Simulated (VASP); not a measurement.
# ZnS, Bader charges: which settings are enough?

ZnS, P6_3mc (no. 186), 4 atoms in the cell. PBEsol, Bader analysis of the density; PAW potentials Zn, S (PBE set). VASP 6.6.1.

Wanted: Bader charges within 0.02 e; Bader volumes within 2 %.

Bader charges: positive where electrons are lost; found after the run by Yu and Trinkle's weights, with regions from AECCAR0 + AECCAR2 (from CHGCAR where LAECHG is off, as in the naive input) and electrons from CHGCAR.

POSCAR:
```
ZnS
1.0
    3.8110000000      0.0000000000      0.0000000000
   -1.9055000000      3.3004228138      0.0000000000
    0.0000000000      0.0000000000      6.2340000000
Zn S
2 2
Direct
    0.6666666667      0.3333333333      0.5000000000
    0.3333333333      0.6666666667      0.0000000000
    0.6666666667      0.3333333333      0.8850000000
    0.3333333333      0.6666666667      0.3850000000
```

The series start from Fine FFT grid: 60 × 60 × 96; Cutoff ENCUT (eV): 500; k mesh: 6 × 6 × 4; PREC: Accurate. Each series keeps the choices made before it, and each single choice may use up half of a tolerance.

## Fine FFT grid

| Fine FFT grid | Bader charges, largest deviation (e) | Bader volumes, largest deviation against the largest value | SCF iterations | Time (s) |
|---|---|---|---|---|
| 32 × 32 × 54 | 0.014 | 0.46 % | 14 | 13 |
| 48 × 48 × 70 | 0.006 | 0.24 % | 14 | 14 |
| 60 × 60 × 96 | 0.003 | 0.14 % | 14 | 16 |
| 90 × 90 × 140 | 0.001 | 0.047 % | 14 | 30 |
| 120 × 120 × 196 (reference) | 0.000 | 0 % | 14 | 57 |

Chosen: 48 × 48 × 70, the loosest value from which every tighter one stays within half of the tolerance.

## Cutoff ENCUT (eV)

| Cutoff ENCUT (eV) | Bader charges, largest deviation (e) | Bader volumes, largest deviation against the largest value | SCF iterations | Time (s) |
|---|---|---|---|---|
| 300 | 0.011 | 0.25 % | 14 | 8.9 |
| 400 | 0.004 | 0.032 % | 14 | 12 |
| 500 | 0.000 | 0.024 % | 14 | 14 |
| 700 (reference) | 0.000 | 0 % | 14 | 24 |

Chosen: 400.

## k mesh

| k mesh | Bader charges, largest deviation (e) | Bader volumes, largest deviation against the largest value | SCF iterations | Time (s) |
|---|---|---|---|---|
| 3 × 3 × 2 | 0.019 | 0.36 % | 14 | 6.6 |
| 5 × 5 × 3 | 0.002 | 0.047 % | 14 | 8.6 |
| 6 × 6 × 4 | 0.001 | 0.016 % | 14 | 12 |
| 8 × 8 × 5 | 0.000 | 0.0039 % | 14 | 15 |
| 12 × 12 × 6 (reference) | 0.000 | 0 % | 14 | 35 |

Chosen: 5 × 5 × 3.

## PREC

| PREC | Bader charges, largest deviation (e) | Bader volumes, largest deviation against the largest value | SCF iterations | Time (s) |
|---|---|---|---|---|
| Accurate | 0.000 | 0 % | 14 | 8.6 |
| Normal | 0.000 | 0.0039 % | 14 | 5.9 |

Chosen: Accurate; Normal would be accurate enough too and is faster here.

## All choices together

| Input | Bader charges, largest deviation (e) | Bader volumes, largest deviation against the largest value | Time (s) |
|---|---|---|---|
| pseudo valence density as the reference, default grid (naive) | 0.042 | 0.74 % | 9.7 |
| chosen settings | 0.008 | 0.22 % | 8.6 |
| reference settings throughout | 0.000 | 0 % | 166 |

The tolerance is met.

Values of the reference run: Bader charges: 0.8618, 0.8618, -0.8618, -0.8618 e; Bader volumes: 13.78, 13.78, 25.43, 25.43 Å³.

## The input

INCAR:
```
  PREC = Accurate
  ENCUT = 400
  EDIFF = 1E-6
  ISMEAR = 0
  SIGMA = 0.02
  LASPH = True
  LREAL = False
  ALGO = Normal
  NELM = 120
  LWAVE = False
  LCHARG = True
  NBANDS = 26
  KPAR = 4
  GGA = PS
  LAECHG = True
  LORBIT = 11
  NGXF = 48
  NGYF = 48
  NGZF = 70
```

KPOINTS:
```
Automatic mesh
0
Gamma
  5 5 3
  0 0 0
```

Commands:
```
cat potpaw_PBE.64/Zn/POTCAR potpaw_PBE.64/S/POTCAR > POTCAR
mpirun -np 4 vasp_std > vasp.out
# then, outside VASP: Bader regions from AECCAR0 + AECCAR2, electrons from CHGCAR
```

Limits: the charges usually drift with the spacing of the fine grid, so the finest grid run can still be off by some thousandths to hundredths of an electron.

The chosen input took VASP 6.6.1 8.6 s on 4 cores (AMD EPYC 7R43 (Zen 3)), a shared host.

## An input that fails: density file switched off

It ends without the result that was asked for.

Changes against the starting input:
```
- LCHARG = True
+ LCHARG = False
```
